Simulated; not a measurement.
# Energy ranking of AlB3P4 structures

Method: DFT PBE, scalar-relativistic, plane waves, PAW. Settings: cutoff 420 eV, Γ-centred meshes spaced at most about 0.3 Å⁻¹, and about 0.25 Å⁻¹ or finer for metals (2π included), Gaussian smearing. No spin polarisation.

The zero of energy is the elements' standard structures at the same level; no fitted shifts are applied. The references include black phosphorus.

All energies are static (0 K, no zero-point motion). The comparison covers the computed candidates alone. Kohn–Sham gaps at this level usually fall short of measured ones. The reference form of P is held partly by dispersion forces, which this level lacks.

Invented guesses were relaxed alike, and ends that match in structure were merged. ΔE counts from the first row. Coordination counts P atoms around Al and B (those within 1.25 times the shortest such distance or 1.15 times the sum of covalent radii, 1.27 where that leaves under three). The ends were matched against large subsets of the Crystallography Open Database and the Materials Project, so a missing match doesn't prove that a structure is unreported.

| # | reached from | type and space group | atoms | Å³/atom | coordination | ΔE (meV/atom) | gap on mesh (eV) | in databases |
| --- | --- | --- | --- | --- | --- | --- | --- | --- |
| 1 | Al and B ordered on zinc blende sites | P-4m2 (No. 115) | 8 | 13.8 | Al 4, B 4 | 0 | 0.51 | no match |
| 2 | a cell proposed by chemical analogy | Pmn2_1 (No. 31) | 16 | 13.8 | Al 4, B 4 | 1 | 0.80 | no match |
| 3 | Al and B ordered on zinc blende sites | Pmm2 (No. 25) | 8 | 13.8 | Al 4, B 4 | 13 | 0.41 | no match |
| 4 | Al and B ordered on zinc blende sites | I-42m (No. 121) | 8 | 13.8 | Al 4, B 4 | 21 | 0.92 | no match |
| 5 | a cell proposed by chemical analogy | R3m (No. 160) | 8 | 13.8 | Al 4, B 4 | 37 | 0.00 | no match |
| 6 | Al and B ordered on wurtzite sites | P3m1 (No. 156) | 8 | 13.8 | Al 4, B 4 | 50 | 0.00 | no match |
| 7 | Al and B ordered on zinc blende sites | P-43m (No. 215) | 8 | 14.0 | Al 4, B 4 | 83 | 0.96 | no match |

The first two are tied within the noise. The first: Space group P-4m2 (No. 115), tetragonal, a = 3.345 Å, c = 9.837 Å. Al is surrounded by 4 P at 2.30 Å; B on a site of symmetry 2mm has 4 P at 2.00–2.01 Å; B on a site of symmetry -4m2 is surrounded by 4 P at 2.01 Å; P on its first site has 4 B at 2.01 Å; around P on its second site lie 2 B at 2.00 Å and 2 Al at 2.30 Å. Its energy over the elements is −0.305 eV/atom. It lies below the elements, which doesn't yet make it stable against other compounds or structures. An observed structure of this formula, if there is one, may be missing.

```
Al B P
1.0
     3.34513    0.00000    0.00000
     0.00000    3.34513    0.00000
     0.00000    0.00000    9.83709
Al B P
1 3 4
Direct
  0.00000 0.00000 0.00000
  0.50000 0.50000 0.72736
  0.00000 0.00000 0.50000
  0.50000 0.50000 0.27264
  0.00000 0.50000 0.61364
  0.50000 0.00000 0.38636
  0.00000 0.50000 0.16079
  0.50000 0.00000 0.83921
```

The second: Space group Pmn2_1 (No. 31), orthorhombic, a = 6.759 Å, b = 5.848 Å, c = 5.585 Å. Around Al lie 4 P at 2.30–2.32 Å; B on a site of symmetry m has 4 P at 1.97–2.02 Å; around B on a site of symmetry 1 lie 4 P at 1.98–2.05 Å; P on a site of symmetry m has 3 B at 2.02–2.05 Å and 1 Al at 2.32 Å; 2 more sites not described. Counting P atoms around Al and B, the first and the second both have Al 4, B 4. Cells relaxed within their symmetry can be saddle points.

```
Al B P
1.0
     6.75868    0.00000    0.00000
     0.00000    5.84769    0.00000
     0.00000    0.00000    5.58539
Al B P
2 6 8
Direct
  0.50000 0.16271 0.50184
  0.00000 0.83729 0.00184
  0.50000 0.81722 0.99971
  0.25161 0.33756 0.00156
  0.74838 0.33756 0.00156
  0.00000 0.18278 0.49971
  0.24838 0.66244 0.50156
  0.75162 0.66244 0.50156
  0.50000 0.15301 0.91716
  0.22474 0.35193 0.36192
  0.77526 0.35193 0.36192
  0.00000 0.20992 0.85932
  0.00000 0.84699 0.41716
  0.27526 0.64807 0.86192
  0.72474 0.64807 0.86192
  0.50000 0.79008 0.35932
```
